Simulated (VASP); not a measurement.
LiF, 8 atoms in the cell. The cell holds a slab with vacuum, 8 atoms: a = 2.843 Å, b = 2.843 Å, c = 20.030 Å, α = 90.00°, β = 90.00°, γ = 90.00°. The cell was built by a generator and needn't be a form met in nature.

* Program: VASP 6.6.1
* Task: relaxation of the atoms
* Functional: PBE
* Potentials or basis: VASP PAW PBE potentials, release 64 (Li_sv, F)
* Cutoff: 520 eV
* k mesh: 9 × 9 × 1
* Occupations: gaussian, width 0.03 eV
* Spin: no spin polarisation
* Dipole correction: yes
* Further INCAR settings: ALGO = Normal; EDIFF = 1e-06; IBRION = 2; EDIFFG = -0.01; NSW = 90

Potentials or basis: VASP PAW PBE potentials, release 64 (Li_sv, F).

Command:

```bash
$ cat potpaw_PBE.64/Li_sv/POTCAR potpaw_PBE.64/F/POTCAR > POTCAR
$ mpirun -np 2 vasp_std > vasp.out
```

Hardware: 2 MPI ranks on Intel(R) Xeon(R) Platinum 8259CL CPU @ 2.50GHz (Skylake/Cascade Lake), with other jobs on the host.

Question: Estimate the wall time of this run.

Answer: It took 6.5 min on 2 MPI ranks on Intel(R) Xeon(R) Platinum 8259CL CPU @ 2.50GHz (Skylake/Cascade Lake) (shared host), peak memory 0.29 GiB a rank. Counts: scf iterations 124, k points 15, ion steps 12.
